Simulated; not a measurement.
What a trial cell of Al2O3 relaxes into

Level of theory: DFT PBE, scalar-relativistic, plane waves, PAW. Cutoff 420 eV, Γ-centred k mesh, Gaussian smearing, no spin polarisation in the final step.

Al2O3 was placed on the sites of a reported Mg3P2 cell (Pn-3m, No. 224), with Al in place of P, O in place of Mg, at a guessed volume.

```xyz
10
Lattice="4.5425 0.0000 0.0000 0.0000 4.5425 0.0000 0.0000 0.0000 4.5425" Properties=species:S:1:pos:R:3 pbc="T T T"
Al    1.1356    1.1356    1.1356
Al    1.1356    3.4069    3.4069
Al    3.4069    3.4069    1.1356
Al    3.4069    1.1356    3.4069
O     0.0000    2.2712    2.2712
O     0.0000    2.2712    0.0000
O     2.2712    0.0000    2.2712
O     0.0000    0.0000    2.2712
O     2.2712    0.0000    0.0000
O     2.2712    2.2712    0.0000
```

Cell and atoms relax at zero pressure; the relaxation can't lower the symmetry of the start. After a coarse first stage the cell is made exact in the group found at 0.06 Å.

Energies over the elements count from the elements' standard structures at the same level (O₂ as a molecule), with no empirical corrections.

Q: Which crystal results?

A: It keeps Pn-3m (No. 224). Conventional cell: a = 4.617 Å. Al has 6 O at 2.00 Å; O is coordinated by 4 Al at 2.00 Å and 4 O at 2.31 Å.

```xyz
10
Lattice="4.6170 0.0000 0.0000 0.0000 4.6170 0.0000 0.0000 0.0000 4.6170" Properties=species:S:1:pos:R:3 pbc="T T T"
Al    1.1543    1.1543    1.1543
Al    1.1543    3.4628    3.4628
Al    3.4628    3.4628    1.1543
Al    3.4628    1.1543    3.4628
O     0.0000    2.3085    2.3085
O     0.0000    2.3085    0.0000
O     2.3085    0.0000    2.3085
O     0.0000    0.0000    2.3085
O     2.3085    0.0000    0.0000
O     2.3085    2.3085    0.0000
```

Q: What are its volume, energy, density and gap?

A: The volume per atom is 9.84 Å³, the density is 3.44 g/cm³ and the energy over the elements is -2.11 eV/atom. The gap on the 8×8×8 mesh is 0 eV (a metal).

The final run used a 8×8×8 mesh on its 10-atom cell and 0.10 eV smearing. For metals, differences of a few meV/atom aren't resolved. Symmetry constrained the relaxation, so the result can be a saddle point.

Closed-shell ions balance this formula, so the missing gap can be the error of a semilocal functional.

Cost: 3 runs of about 0.4 core-minutes in all, on Intel Xeon 6975P-C (Granite Rapids) (shared hosts).